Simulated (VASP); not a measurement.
# BH: screened Coulomb integrals of an active space by constrained RPA, by bond length

BH, molecule in box, 2 atoms in the cell. PBE, constrained RPA for the effective Coulomb interaction; PAW potentials B_GW, H_GW (PBE set).

| Bond length | Empty bands asked for | Screened Coulomb integral, mean over all pairs of target states (eV) | Bare Coulomb integral, mean over all pairs (eV) | Time (s) |
|---|---|---|---|---|
| 1.109 Å, 0.90 times the bond of the free molecule (measured, or relaxed with PBE0-D4) | 175 | 9.12 | 11.25 | 16 |
| 1.171 Å, 0.95 times the bond of the free molecule (measured, or relaxed with PBE0-D4) | 176 | 9.09 | 11.22 | 16 |
| 1.232 Å, 1.00 times the bond of the free molecule (measured, or relaxed with PBE0-D4) | 177 | 9.06 | 11.18 | 16 |
| 1.294 Å, 1.05 times the bond of the free molecule (measured, or relaxed with PBE0-D4) | 178 | 9.03 | 11.14 | 16 |
| 1.356 Å, 1.10 times the bond of the free molecule (measured, or relaxed with PBE0-D4) | 180 | 9.00 | 11.10 | 16 |
| 1.479 Å, 1.20 times the bond of the free molecule (measured, or relaxed with PBE0-D4) | 182 | 8.91 | 11.00 | 16 |
| 1.602 Å, 1.30 times the bond of the free molecule (measured, or relaxed with PBE0-D4) | 184 | 8.82 | 10.88 | 16 |

Limits: bands 3 and 4 have equal energies, and equal levels are mixed arbitrarily, so single integrals with them aren't fixed.

## Input of the first row

INCAR.step1:
```
SYSTEM = BH
ENCUT = 420
PREC = Accurate
ISMEAR = -1
SIGMA = 0.02
LASPH = .True.
EDIFF = 1E-7
GGA = PE
ALGO = Normal
NELM = 150
LWAVE = .True.
LCHARG = .False.
```

INCAR.step2, as INCAR.step1 but for:
```
- NELM = 150
+ NELM = 40
+ NELMIN = 12
+ NBANDS = 177
+ LOPTICS = .True.
```

INCAR.step3:
```
SYSTEM = BH
ENCUT = 420
PREC = Accurate
ISMEAR = -1
SIGMA = 0.02
LASPH = .True.
GGA = PE
ALGO = CRPA
NBANDS = 180
ENCUTGW = 80
PRECFOCK = Fast
LOCALIZED_BASIS = BLOCH
LWAVE = .False.
LCHARG = .False.
NCRPA_BANDS = 2 3 4
NTARGET_STATES = 2 3 4
```

KPOINTS:
```
k-points
0
Gamma
  1 1 1
```

POSCAR:
```
BH
1.0
    8.0000000000      0.0000000000      0.0000000000
    0.0000000000      8.0000000000      0.0000000000
    0.0000000000      0.0000000000      9.1100000000
B H
1 1
Direct
    0.5000000000      0.5000000000      0.4391240400
    0.5000000000      0.5000000000      0.5608759600
```

Commands (each step's output is kept before the next begins):
```
cat potpaw_PBE.64/B_GW/POTCAR potpaw_PBE.64/H_GW/POTCAR > POTCAR
cp INCAR.step1 INCAR
mpirun -np 4 vasp_std > vasp.out
cp INCAR.step2 INCAR
mpirun -np 4 vasp_std > vasp.out
cp INCAR.step3 INCAR
mpirun -np 4 vasp_std > vasp.out
```

VASP 6.6.1 took 16 s on 4 cores (AMD EPYC 9R45 (Zen 5)), a shared host.
